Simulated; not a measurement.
CuNi: stable or not

The cell was found from a structure generator's guess, not taken from experiment.

All numbers below come from DFT PBE, scalar-relativistic, plane waves, PAW. Plane waves to 420 eV, a 22×22×16 mesh through Γ for the 2-atom cell and 0.10 eV Gaussian smearing; collinear spin.

```yaml
crystal:
  lattice:
    - [2.50650, 0.00000, 0.00000]
    - [0.00000, 2.50650, 0.00000]
    - [0.00000, 0.00000, 3.60927]
  atoms:
    - { symbol: Cu, position: [0.50000, 0.50000, 0.50000] }
    - { symbol: Ni, position: [0.00000, 0.00000, 0.00000] }
```

Formation energies are uncorrected and refer to the elements' standard structures at the same level.

**Question.** These tests were run: energy against the elements; random kick, then relaxation without symmetry; phonons at Γ. What do they show?

**Answer.**

```json
{"test": "energy against the elements", "result": "+0.05 eV/atom"}
{"test": "random kick, then relaxation without symmetry", "result": "returns"}
{"test": "phonons at Γ", "result": "lowest optical mode 189 cm⁻¹"}
```

It fails one test: energy against the elements. It may still be a metastable minimum.

The kick test ran on a coarse mesh. The run for the phonons used a 22×22×16 k mesh and Fermi–Dirac smearing of 0.15 eV.

Wall time of the runs, where recorded: PBE single point (2 atoms), 7.9 s; PBE phonon run, 6.6 min; PBE cell relaxation (2 atoms), 8.7 min. They ran on one thread of Intel Xeon at 2.7 GHz. This isn't a like-for-like benchmark. The hosts were shared with other jobs. The program was a development build.
